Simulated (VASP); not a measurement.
Input of a VASP 6.6.1 run:

The input INCAR:

```
SYSTEM = VN
ALGO     = Normal         ! electronic algorithm
DIPOL    = 0.5 0.5 0.500
EDIFF    = 1E-6           ! SCF threshold, eV
EDIFFG   = -0.01          ! ionic threshold
ENCUT    = 520            ! plane-wave cutoff, eV
GGA      = PE             ! functional
IBRION   = 2              ! ionic algorithm
IDIPOL   = 3            
ISIF     = 2              ! what is computed and relaxed
ISMEAR   = 1              ! smearing method
IVDW     = 12             ! dispersion correction
KPAR     = 4            
LASPH    = .TRUE.         ! aspherical terms in the spheres
LCHARG   = .FALSE.        ! write CHGCAR
LDIPOL   = .TRUE.       
LREAL    = .FALSE.        ! projectors in reciprocal space
LWAVE    = .FALSE.        ! write WAVECAR
NELM     = 120            ! most SCF steps
NSW      = 90             ! ionic steps
PREC     = Accurate       ! precision mode
SIGMA    = 0.1            ! smearing width, eV
```

Contents of KPOINTS:

```
k-points
0
G
  13 13 1
  0 0 0
```

The input POSCAR:

```
VN
1.0
    2.8857310900      0.0000000000      0.0000000000
    0.0000000000      2.8857310900      0.0000000000
    0.0000000000      0.0000000000     24.2026000000
V N
6 6
Direct
    0.0000000000      0.0000000000      0.2892251200
    0.5000000000      0.5000000000      0.3735350700
    0.0000000000      0.0000000000      0.4578450200
    0.5000000000      0.5000000000      0.5421549800
    0.0000000000      0.0000000000      0.6264649300
    0.5000000000      0.5000000000      0.7107748800
    0.5000000000      0.5000000000      0.2892251200
    0.0000000000      0.0000000000      0.3735350700
    0.5000000000      0.5000000000      0.4578450200
    0.0000000000      0.0000000000      0.5421549800
    0.5000000000      0.5000000000      0.6264649300
    0.0000000000      0.0000000000      0.7107748800
```

Potentials or basis: VASP PAW PBE potentials, release 64 (V_sv, N).

Run with:

```console
$ cat potpaw_PBE.64/V_sv/POTCAR potpaw_PBE.64/N/POTCAR > POTCAR
$ mpirun -np 4 vasp_std > vasp.out
```

**Question.** What does it give for the dispersion energy per atom?

**Answer.** -0.387 eV.

**Question.** Predict the energy gained by relaxing.

**Answer.** 62.3 meV/atom.

Final structure:
```
V N
1.0
     2.88573    0.00000    0.00000
     0.00000    2.88573    0.00000
     0.00000    0.00000   24.20260
V N
6 6
Direct
  0.00000 0.00000 0.29353
  0.50000 0.50000 0.36959
  0.00000 0.00000 0.46148
  0.50000 0.50000 0.53852
  0.00000 0.00000 0.63041
  0.50000 0.50000 0.70647
  0.50000 0.50000 0.28168
  0.00000 0.00000 0.37311
  0.50000 0.50000 0.45544
  0.00000 0.00000 0.54456
  0.50000 0.50000 0.62689
  0.00000 0.00000 0.71832
```

Caveat: the run has no spin polarisation.

Run time: the PBE+D3(BJ) relaxation behind this (12 atoms in its input) took 25 min of wall time on 4 MPI ranks of Intel Xeon Platinum 8559C (Emerald Rapids). The host was shared with other jobs.
